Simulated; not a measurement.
# AlCl (Fm-3m): settings compared

Aim: see how the results for AlCl move with the level of theory and the settings. Levels: PBE, LDA. Tasks: relaxation of the atoms, relaxation of cell and atoms.

Program: an electronic-structure code. These are calculated values, not measurements. Logs are shortened: lines on timing, memory, paths and dates and some standing lists are left out, and cuts for length are marked.

## 1. Starting point

Symmetry: Fm-3m, No. 225, cubic system. Conventional cell: a = 5.697 Å, b = 5.697 Å, c = 5.697 Å, α = 90.00°, β = 90.00°, γ = 90.00°. Around Al (site symmetry m-3m) lie 6 Cl at 2.85 Å. Cl (site symmetry m-3m) is surrounded by 6 Al at 2.85 Å.

The cell was built by a generator and needn't be a form met in nature.

## 2. Relaxation of the atoms, PBE

input.yaml reads:

```yaml
crystal:
  lattice:
    - [0.0, 2.84863476, 2.84863476]
    - [2.84863476, 0.0, 2.84863476]
    - [2.84863476, 2.84863476, 0.0]
  atoms:
    - { symbol: Al, position: [0.5, 0.5, 0.5] }
    - { symbol: Cl, position: [0.0, 0.0, 0.0] }
hamiltonian:
  xc: pbe
  pseudopotentials: { kind: paw }
kpoints:
  mp_grid: { grid: [8, 8, 8] }
scf:
  occupations: { method: fermi_dirac, width: 0.05 }
output:
  forces: true
  stress: true
  eigenvalues: true
  write_density: true
  write_potential: true
  elf: true
  volumetric_format: npy
relax:
  f_tol: 0.01
  max_steps: 40
```

Potentials or basis: built-in PAW.

Launch:

```sh
> dft run input.yaml --threads 2 --pin off --max-ram 5632MiB --backend cpu --events-out ev --progress --plain --runs-dir out
```

The log of the run:

```text
Warning: output.stress: scf.convergence.dr2_threshold = 1e-7 eV (the SCF's general default) is looser than the 2e-10 eV advised for a printed stress (1e-10 eV for each atom of the cell: 2). What an SCF threshold leaves in a stress goes as its square root, and in the free energy as the threshold itself, and one threshold admits the most on a small cell: of the crystals measured, under no hybrid functional and no lock of the moments, on runs that ended without the residual-converged pass, on stresses that held no estimate of that error, the worst erred by over 100 MPa in a component at 1e-7 eV an atom and by under 5 at 1e-10. Every solve of this run answers to scf.convergence.dr2_threshold, and the tensor of one is reported: a single SCF on the reported geometry and on this run's grids (its basis.xc_grid and basis.ecutrho_ratio typed), with scf.convergence.dr2_threshold at 2e-10 eV or tighter, prints it and tightens no other solve. Else set scf.convergence.dr2_threshold to 2e-10 eV or tighter. The threshold is an SCF's pass mark: one that does not reach it within its budget of iterations ends unconverged, or closes short of it on a stop that the run arms, and scf.convergence.dr2_threshold's page says what that costs each kind of run
Warning: RAYON_NUM_THREADS=2 ignored (pool sized by the plan → 2); use --threads N
Engine: dft, aarch64-unknown-linux-gnu
Pseudopotentials: kind: paw
Pseudopotential: Al, paw, valence charge 3, recommended cutoff 420 eV (normal), Al.paw
Pseudopotential: Cl, paw, valence charge 7, recommended cutoff 420 eV (normal), Cl.paw
Functional definition: PBE
  parameter kappa = 0.804
  parameter beta = 0.06672455060314922
  exchange = pbe_x(kappa = kappa, mu = beta*pi^2/3)
  correlation = pbe_c(beta = beta)
Crystal: 2 atoms, lattice volume = 46.232 Å³
Basis set: ecut = 420 eV, 893 PW (Γ), exchange–correlation on 54×54×54 points (8 copies of the dense FFT grid, shifted against one another)
Bands: 9, of which v1, the nominal top of the filled ones, is band 5 counted from 1 (4 counted from 0)
Symmetry: 48 space group operations
Space group: Fm-3m (ITA 225), of the structure as read, at distance tolerance 3.6e-5 Å
k-points: 29 of 512
Non-local potential: Al, projectors of the file, l = 0: 2, l = 1: 2, l = 2: 1
Non-local potential: Cl, projectors of the file, l = 0: 2, l = 1: 2, l = 2: 2
PAW form: soft (Blöchl's): semilocal exchange-correlation on the pseudo side does not see the compensation charge
PAW one-centre angular grid: Al, 110 points (default); XC on 64 Gauss nodes
PAW one-centre angular grid: Cl, 110 points (default); XC on 64 Gauss nodes
Initial density: superposition of atomic densities (neutral atoms: chi_scale 0, normalization atom), corrected by the library's trained network
Initial wavefunctions: pseudopotential atomic-orbital guess
Functional: x = pbe(κ = 0.804, μ = 0.2195149727645171), c = pbe(β = 0.06672455060314922)
SCF iter   1: F=—  HF=-1617.362660 eV  |F-HF|=—  |Δ(HF+E_count)|=         —  Δρ=4.82e-3  dr2=2.29e-2  ethr=1.77e-3  ⟨swp⟩=6.0  Hψ=1949  notcnv=0
preconditioner: auto → none  [insulator: Δε(μ)=0.520 eV  Ē_g=8.548 eV  σ=0.050 eV  W_gap=0.99  n_scr=8 (ndim 8)  ℏωp=15.4 eV  f_vac=0.000  D(μ)=0.00/eV (n_scr^D=0)  ε∞_Penn≈4.3]
SCF iter   2: F=—  HF=-1617.356747 eV  |F-HF|=—  |Δ(HF+E_count)|=   5.91e-3  Δρ=2.76e-3  dr2=3.87e-3  ethr=2.29e-4  ⟨swp⟩=2.6  Hψ=731  notcnv=0
SCF iter   3: F=—  HF=-1617.355806 eV  |F-HF|=—  |Δ(HF+E_count)|=   9.42e-4  Δρ=8.42e-4  dr2=2.67e-4  ethr=3.87e-5  ⟨swp⟩=2.4  Hψ=405  notcnv=0
SCF iter   4: F=—  HF=-1617.355914 eV  |F-HF|=—  |Δ(HF+E_count)|=   1.08e-4  Δρ=1.42e-4  dr2=1.52e-5  ethr=2.67e-6  ⟨swp⟩=2.3  Hψ=410  notcnv=0
SCF iter   5: F=—  HF=-1617.355909 eV  |F-HF|=—  |Δ(HF+E_count)|=   4.55e-6  Δρ=5.86e-5  dr2=2.47e-6  ethr=1.52e-7  ⟨swp⟩=2.0  Hψ=389  notcnv=0
SCF iter   6: F=—  HF=-1617.355908 eV  |F-HF|=—  |Δ(HF+E_count)|=   6.96e-7  Δρ=1.98e-5  dr2=2.81e-7  ethr=2.47e-8  ⟨swp⟩=1.8  Hψ=337  notcnv=0
SCF iter   7: F=-1617.355908 eV  HF=-1617.355908 eV  |F-HF|=1.90e-9  |Δ(HF+E_count)|=   8.76e-8  Δρ=1.84e-6  dr2=2.39e-9  ethr=1.00e-9  ⟨swp⟩=8.2  Hψ=1375  notcnv=0
SCF 1 converged in 7 iterations: F = -1617.355908 eV  dr2 = 2.39e-9
relax step   1: F+E_penalty+E_count = -1617.35590834 eV  Δ(F+E_penalty+E_count) = +0.000e0 eV  max|allowed force component| = 3.024e-30 eV/Å  Δτ_max = 0.0000 Å  (7 SCF iters, accepted)
SCF converged after 7 iterations
Free energy (F): -1617.355908 eV
Harris-Foulkes:  -1617.355908 eV  (|F-HF|=1.90e-9)
Internal energy: -1617.355841 eV  (E = F + TS)
E sigma→0 (E₀):  -1617.355874 eV
Entropy (-TS):   -0.000068 eV (-0.034 meV/atom)
Fermi energy:    5.927358 eV
--- Per-component energies (eV) ---
  E_band       = -15.527792
  E_kinetic    = 179.809459
  E_local      = -258.595224  (includes V_loc(G=0)·N_el)
  E_nonlocal   = 41.276066
  E_hartree    = 85.312676
  E_xc         = -145.152102
  E_vxc        = -148.574201  (∫ρ·V_xc dr)
  E_paw        = -1126.113140  (= ΣΔE_a)
  E_vpaw       = -0.070166  (= ΣTr[D̂ρ^β])
  E_aug_tail   = 0.000091  (compensation charges beyond the density's cutoff)
  E_ewald      = -393.893666
  E_smearing   = -0.000068  (= −TS)
  E_closure    = 0.000000  (closes the sum)
  Σ components = -1617.355908   (vs F -1617.355908, Δ=0.00e0)
--- Forces (eV/Å), atoms counted from 1 ---
  atom   1  Al     0.00000000    -0.00000000    -0.00000000
  atom   2  Cl    -0.00000000     0.00000000    -0.00000000
  max |Σ_I F_I| component: 2.37e-30 eV/Å
--- Stress (GPa, compression-positive) ---
        5.702320       0.000000       0.000000
       -0.000000       5.702320      -0.000000
       -0.000000      -0.000000       5.702320
  P = ⅓ Tr σ = 5.7023 GPa (57.023 kbar)
--- Band table (eV; the first three rows and the last of 29) ---
  k-point 0: bands = ["-11.6281", "0.9463", "0.9463", "0.9463", "1.6312", "10.9678", "10.9678", "10.9678", "11.1057"]
  k-point 1: bands = ["-11.5747", "-0.0211", "0.9194", "0.9194", "2.6502", "9.6574", "10.0270", "10.0270", "11.4604"]
  k-point 2: bands = ["-11.4406", "-1.0774", "0.8577", "0.8577", "3.8664", "8.2244", "8.9427", "8.9427", "11.9001"]
  k-point 28: bands = ["-11.1237", "-0.6217", "-0.6217", "-0.5357", "4.0822", "7.9996", "9.0593", "9.0593", "13.0506"]
--- Relaxed structure (1 steps of the walk, 1 accepted, 0 SCFs on fresh bases) ---
  F+E_penalty+E_count = -1617.35590834 eV   max|allowed force component| = 3.024e-30 eV/Å
  atoms:
    - { symbol: Al, position: [0.49999999999999994, 0.49999999999999994, 0.49999999999999994] }
    - { symbol: Cl, position: [0.0, 0.0, 0.0] }
```

Run time: 1.7 s. Hardware: 2 threads of Arm Neoverse V1, shared host; peak memory 0.28 GiB.

Results:

| Item | Value |
| --- | --- |
| Free energy | -1617.3559 eV |
| Pressure after relaxing | 5.7 GPa |
| Band gap on the k mesh | 0.53 eV, direct |

Final structure:
```
Al Cl
1.0
     0.00000    2.84863    2.84863
     2.84863    0.00000    2.84863
     2.84863    2.84863    0.00000
Al Cl
1 1
Direct
  0.50000 0.50000 0.50000
  0.00000 0.00000 0.00000
```

Levels at points of the mesh, in eV from the valence-band top:
```
             k point  band 3  band 4  band 5  band 6  band 7  band 8
  (0.00, 0.00, 0.00)   -4.73   -4.73   -4.04    5.29    5.29    5.29
 (0.00, 0.00, -0.50)   -4.90   -4.90    0.00    0.53    2.34    2.34
(0.00, -0.50, -0.50)   -5.55   -5.55   -3.35    2.51    4.05    5.10
```

Caveat: the relaxation stopped at its first step, so nothing moved; the thresholds are loose for stress.

## 3. Relaxation of cell and atoms, LDA

input.yaml: that of step 2 with these lines changed.

```diff
@@ -9,3 +9,3 @@
 hamiltonian:
-  xc: pbe
+  xc: lda
   pseudopotentials: { kind: paw }
@@ -19,6 +19,2 @@
   eigenvalues: true
-  write_density: true
-  write_potential: true
-  elf: true
-  volumetric_format: npy
 relax:
@@ -26 +22,2 @@
   max_steps: 40
+  cell: { stress_tol: 0.05 }
```

Potentials or basis: built-in PAW.

Launch:

```sh
> dft run input.yaml --threads 2 --pin off --max-ram 5632MiB --backend cpu --events-out ev --progress --plain --runs-dir out
```

The log of the run:

```text
Warning: RAYON_NUM_THREADS=2 ignored (pool sized by the plan → 2); use --threads N
Engine: dft, aarch64-unknown-linux-gnu
Pseudopotentials: kind: paw
Pseudopotential: Al, paw, valence charge 3, recommended cutoff 420 eV (normal), Al.paw
Pseudopotential: Cl, paw, valence charge 7, recommended cutoff 420 eV (normal), Cl.paw
Functional definition: SPW92
  exchange = slater_x
  correlation = pw_c
Crystal: 2 atoms, lattice volume = 46.232 Å³
Basis set: ecut = 420 eV, 893 PW (Γ)
Bands: 9, of which v1, the nominal top of the filled ones, is band 5 counted from 1 (4 counted from 0)
Symmetry: 48 space group operations
Space group: Fm-3m (ITA 225), of the structure as read, at distance tolerance 3.6e-5 Å
k-points: 29 of 512
Non-local potential: Al, projectors of the file, l = 0: 2, l = 1: 2, l = 2: 1
Non-local potential: Cl, projectors of the file, l = 0: 2, l = 1: 2, l = 2: 2
PAW form: soft (Blöchl's): semilocal exchange-correlation on the pseudo side does not see the compensation charge
PAW frozen core: Al, regenerated for the run's functional, and the local potential with it (the file was generated under x = pbe(κ = 0.804, μ = 0.2195149727645171), c = pbe(β = 0.06672455060314922))
PAW frozen core: Cl, regenerated for the run's functional, and the local potential with it (the file was generated under x = pbe(κ = 0.804, μ = 0.2195149727645171), c = pbe(β = 0.06672455060314922))
PAW one-centre angular grid: Al, 110 points (default); XC on 64 Gauss nodes
PAW one-centre angular grid: Cl, 110 points (default); XC on 64 Gauss nodes
Initial density: superposition of atomic densities (neutral atoms: chi_scale 0, normalization atom), corrected by the library's trained network
Initial wavefunctions: pseudopotential atomic-orbital guess
Functional: x = slater, c = lda
[... 59 lines left out ...]
E sigma→0 (E₀):  -1557.458939 eV
Entropy (-TS):   -0.000684 eV (-0.342 meV/atom)
Fermi energy:    4.744316 eV
--- Per-component energies (eV) ---
  E_band       = -22.626823
  E_kinetic    = 178.232280
  E_local      = -273.991105  (includes V_loc(G=0)·N_el)
  E_nonlocal   = 43.312160
  E_hartree    = 89.395959
  E_xc         = -142.755720
  E_vxc        = -147.377922  (∫ρ·V_xc dr)
  E_paw        = -1067.821046  (= ΣΔE_a)
  E_vpaw       = -1.594325  (= ΣTr[D̂ρ^β])
  E_aug_tail   = 0.000098  (compensation charges beyond the density's cutoff)
  E_ewald      = -384.077432
  E_core_change = 0.246208  (= ΣΔE_core)
  E_smearing   = -0.000684  (= −TS)
  E_closure    = -0.000000  (closes the sum)
  Σ components = -1557.459281   (vs F -1557.459281, Δ=0.00e0)
--- Forces (eV/Å), atoms counted from 1 ---
  atom   1  Al     0.00000000     0.00000000    -0.00000000
  atom   2  Cl    -0.00000000    -0.00000000     0.00000000
  max |Σ_I F_I| component: 1.18e-30 eV/Å
--- Stress (GPa, compression-positive) ---
        0.008935      -0.000000      -0.000000
        0.000000       0.008935       0.000000
       -0.000000       0.000000       0.008935
  P = ⅓ Tr σ = 0.0089 GPa (0.089 kbar)
--- Band table (eV; the first three rows and the last of 29) ---
  k-point 0: bands = ["-12.1010", "0.2407", "0.2407", "0.2407", "0.5292", "9.7247", "9.7247", "9.7247", "10.0194"]
  k-point 1: bands = ["-12.0562", "-0.7639", "0.2176", "0.2176", "1.5926", "8.4890", "8.8569", "8.8569", "10.4609"]
  k-point 2: bands = ["-11.9444", "-1.7221", "0.1645", "0.1645", "2.7361", "7.0431", "7.8625", "7.8625", "10.6933"]
  k-point 28: bands = ["-11.6829", "-1.1859", "-1.1859", "-1.1787", "2.9657", "6.8811", "7.8705", "7.8705", "11.7766"]
--- Relaxed structure (4 steps of the walk, 4 accepted, 1 SCFs on fresh bases) ---
  F+E_penalty+E_count = -1557.45928071 eV   max|allowed force component| = 1.381e-30 eV/Å   (the final SCF, on the basis selected at the relaxed cell)
  cell:  # Å, volume = 49.8679 Å³
    - [-1.2642891856622187e-33, 2.9214400381699295, 2.9214400381699295]
    - [2.9214400381699295, -2.2961020223235755e-33, 2.9214400381699295]
    - [2.9214400381699295, 2.9214400381699295, -1.1910432126893446e-33]
  atoms:
    - { symbol: Al, position: [0.49999999999999994, 0.49999999999999994, 0.49999999999999994] }
    - { symbol: Cl, position: [-1.622613025521524e-33, 1.577540441479259e-33, 1.1268146010566157e-33] }
```

Wall time 2.9 s (2 threads of Arm Neoverse V1, shared host); peak memory 0.28 GiB.

Results:

| Property | Result |
| --- | --- |
| Free energy | -1557.4593 eV |
| Relaxed volume | 24.93 Å³/atom |
| Relaxed cell | a = 4.132 Å, b = 4.132 Å, c = 4.132 Å, α = 60.00°, β = 60.00°, γ = 60.00° |
| Space group after relaxing (to 0.05 Å) | Fm-3m (No. 225) |
| Energy gained by relaxing | 12.3 meV/atom |
| Ionic steps | 5 |
| Pressure after relaxing | 0.0 GPa |
| Band gap on the k mesh | 0.17 eV, direct |

Step by step:
| step | energy change (eV) | largest force (eV/Å) | volume (Å³) |
| --- | --- | --- | --- |
| 1 | 0.0000 | 0.0000 | 46.23 |
| 2 | -0.0233 | 0.0000 | 49.09 |
| 3 | -0.0242 | 0.0000 | 49.77 |
| 4 | -0.0242 | 0.0000 | 49.87 |
| 5 | -0.0245 | 0.0000 | 49.87 |

Final structure:
```cif
data_structure
_symmetry_space_group_name_H-M 'P 1'
_symmetry_Int_Tables_number 1
_cell_length_a 4.1315
_cell_length_b 4.1315
_cell_length_c 4.1315
_cell_angle_alpha 60.000
_cell_angle_beta 60.000
_cell_angle_gamma 60.000
_cell_volume 49.87
loop_
_atom_site_label
_atom_site_type_symbol
_atom_site_fract_x
_atom_site_fract_y
_atom_site_fract_z
_atom_site_occupancy
Al1 Al 0.50000 0.50000 0.50000 1
Cl1 Cl 0.00000 0.00000 0.00000 1
```

Caveat: the plane-wave basis is chosen anew once the cell has moved, so the energies of steps on either side of that aren't comparable; the PAW data sets come from PBE, with cores solved anew for the run's functional, which leaves a small shift of forces and pressure. Expect the measured gap to be larger: semilocal functionals such as LDA lack the derivative discontinuity.

## 4. Relaxation of cell and atoms, PBE

input.yaml: that of step 3 with these lines changed.

```diff
@@ -9,3 +9,3 @@
 hamiltonian:
-  xc: lda
+  xc: pbe
   pseudopotentials: { kind: paw }
```

Launch:

```sh
> dft run input.yaml --threads 2 --pin off --max-ram 5632MiB --backend cpu --events-out ev --progress --plain --runs-dir out
```

It took 3.2 s on 2 threads of Arm Neoverse V1, shared host; peak memory 0.3 GiB.

The run converged. Its results:

* Free energy: -1617.5143 eV
* Relaxed volume: 28.23 Å³/atom
* Relaxed cell: a = 4.306 Å, b = 4.306 Å, c = 4.306 Å, α = 60.00°, β = 60.00°, γ = 60.00°
* Space group after relaxing (to 0.05 Å): Fm-3m (No. 225)
* Energy gained by relaxing: 79.2 meV/atom
* Ionic steps: 5
* Pressure after relaxing: 0.0 GPa
* Band gap on the k mesh: 0.61 eV, direct

The path:
| step | energy change (eV) | largest force (eV/Å) | volume (Å³) |
| --- | --- | --- | --- |
| 1 | 0.0000 | 0.0000 | 46.23 |
| 2 | -0.1448 | 0.0000 | 53.33 |
| 3 | -0.1570 | 0.0000 | 55.94 |
| 4 | -0.1573 | 0.0000 | 56.47 |
| 5 | -0.1584 | 0.0000 | 56.47 |

Final structure:
```xyz
2
Lattice="0.0000 3.0450 3.0450 3.0450 0.0000 3.0450 3.0450 3.0450 0.0000" Properties=species:S:1:pos:R:3 pbc="T T T"
Al    3.0450    3.0450    3.0450
Cl    0.0000    0.0000    0.0000
```

Levels at points of the mesh, in eV from the valence-band top:
```csv
k point,band 2,band 3,band 4,band 5,band 6,band 7,band 8,band 9
"(0.00, 0.00, 0.00)",-3.77,-3.68,-3.68,-3.68,4.94,4.94,4.94,6.06
"(0.00, 0.00, -0.50)",-6.18,-3.78,-3.78,0.00,0.61,2.74,2.74,7.32
"(0.00, -0.50, -0.50)",-5.26,-4.28,-4.28,-3.00,3.64,3.67,4.57,4.57
```

Caveat: the volume moved by over 15 %; the plane-wave basis is chosen anew once the cell has moved, so the energies of steps on either side of that aren't comparable. A k mesh can miss the band edges.

## 5. Overview

| task | level | cell | gap on the mesh (eV) | pressure (GPa) | relaxed volume (Å³/atom) |
| --- | --- | --- | --- | --- | --- |
| relaxation of the atoms | PBE | atoms relaxed | 0.53 | 5.7 | - |
| relaxation of cell and atoms | LDA | relaxed | 0.17 | 0.0 | 24.93 |
| relaxation of cell and atoms | PBE | relaxed | 0.61 | 0.0 | 28.23 |

Alike in all rows: potentials or basis built-in PAW; no spin polarisation; k mesh 8 × 8 × 8; cutoff (eV) 420; smearing fermi-dirac 0.05 eV.

Caveats: the plane-wave basis is chosen anew once the cell has moved, so the energies of steps on either side of that aren't comparable (some runs); the relaxation stopped at its first step, so nothing moved (some runs); the thresholds are loose for stress (some runs); the PAW data sets come from PBE, with cores solved anew for the run's functional, which leaves a small shift of forces and pressure (some runs); the volume moved by over 15 % (some runs).

Absolute energies hang on the potentials; compare differences alone.
